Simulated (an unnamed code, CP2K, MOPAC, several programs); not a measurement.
Energy against volume for SrCa₂Te₃, ordered on the rocksalt lattice (I4/mmm) with 6 atoms a cell, at fixed shape and fractional coordinates, computed by several methods (PBE and r2SCAN, where shown, with plane waves in the unnamed code); the cell shown is that of r2SCAN. With free coordinates or axes held, a curve is too stiff, and on another method's shape its minimum isn't the method's own volume. It is tetragonal, I4/mmm (No. 139); conventional cell a = 4.599 Å, c = 19.450 Å, 34.29 Å³ an atom. Around Ca lie 6 Te at 3.17–3.25 Å; around Te lie 5 Ca at 3.17–3.25 Å and 1 Sr at 3.31 Å; around Te lie 2 Ca at 3.25 Å and 4 Sr at 3.25 Å; around Sr lie 6 Te at 3.25–3.31 Å. (Calculated; spin-unpolarised; the phase may be known or hypothetical.) Energies count from each curve's lowest point; fits are third-order Birch-Murnaghan.

```cif
data_structure
_symmetry_space_group_name_H-M 'I4/mmm'
_symmetry_Int_Tables_number 139
_cell_length_a 4.5993
_cell_length_b 4.5993
_cell_length_c 19.4496
_cell_angle_alpha 90.000
_cell_angle_beta 90.000
_cell_angle_gamma 90.000
_cell_volume 411.43
loop_
_atom_site_label
_atom_site_type_symbol
_atom_site_symmetry_multiplicity
_atom_site_Wyckoff_symbol
_atom_site_fract_x
_atom_site_fract_y
_atom_site_fract_z
_atom_site_occupancy
Ca1 Ca 4 e 0.50000 0.50000 0.33283 1
Te1 Te 4 e 0.50000 0.50000 0.16995 1
Te2 Te 2 a 0.00000 0.00000 0.00000 1
Sr1 Sr 2 b 0.50000 0.50000 0.00000 1
```

PM7 (MOPAC), on the shape of the cell shown, as a cluster of 48 atoms at the zone centre:
```tsv
V (Å³/atom)	E (meV/atom)
30.171	0.00
32.228	252.40
34.286	535.10
36.343	789.45
38.400	1007.07
```
The lowest point is an end point, so the minimum isn't bracketed.

PBE/DZVP (CP2K), on the shape of the cell shown:
```csv
V (Å³/atom),E (meV/atom)
30.171,83.83
32.228,21.95
34.286,0.00
36.343,7.36
38.400,36.25
```
V₀ = 34.71 Å³ an atom and B₀ = 36 GPa.

PBE/SZV (CP2K), on the shape of the cell shown:
```
V (Å³/atom)  E (meV/atom)
     30.171        298.40
     32.228        154.41
     34.286         66.00
     36.343         18.16
     38.400          0.00
```
The lowest point is an end point, so the minimum isn't bracketed.

PBE, on the shape of its own relaxed cell:
```tsv
V (Å³/atom)	E (meV/atom)
32.418	15.29
33.452	3.63
34.487	0.00
35.521	3.24
36.556	12.38
```
V₀ = 34.49 Å³ an atom and B₀ = 35 GPa.

light PBE (260 eV, its own mesh), on the shape of the cell shown:
```
V (Å³/atom)  E (meV/atom)
     31.543         29.32
     32.914          9.60
     34.286          1.94
     35.657          0.00
     37.028         14.99
     38.400         35.96
```
The points scatter about a smooth fit, as a low cutoff and a light mesh can make them, so no fit is quoted.

Wall times, where recorded: PBE single point in the unnamed code (11 runs, 6 atoms), 1.3 to 8.9 s each on 2 threads. They ran on Intel Xeon Platinum 8488C (Sapphire Rapids). Each time covers all that its run computed. The hosts were shared with other jobs. The unnamed code was a development build.
